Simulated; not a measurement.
## Relaxing palladium (bcc)

The calculation used DFT, revPBE, plane waves (420 eV) with PAW, scalar-relativistic. The PAW files were generated under PBE, with cores re-solved for the functional.

k-point mesh 10×10×10, Fermi-Dirac smearing 0.05 eV, starting moments 0.50, -0.50 μB. Cell and atoms relax.

Starting structure:

```
CELL_PARAMETERS angstrom
3.08734 0.00000 0.00000
0.00000 3.08734 0.00000
0.00000 0.00000 3.08734
ATOMIC_POSITIONS crystal
Pd 0.00000 0.00000 0.00000
Pd 0.50000 0.50000 0.50000
```

Q: What cell does the relaxation end in?

A: Im-3m with a = 3.159 Å; 15.76 Å³ per atom against 14.71 at the start (7.1 %).

Q: How much energy does the relaxation gain?

A: 37.6 meV per atom.

Q: Which magnetic state does it end in?

A: non-magnetic.

Run time: the revPBE relaxation behind this (2 atoms in its input) needed 9.3 s (wall time) on 2 threads of Arm Neoverse V1. The host was shared, and the program was a development build.
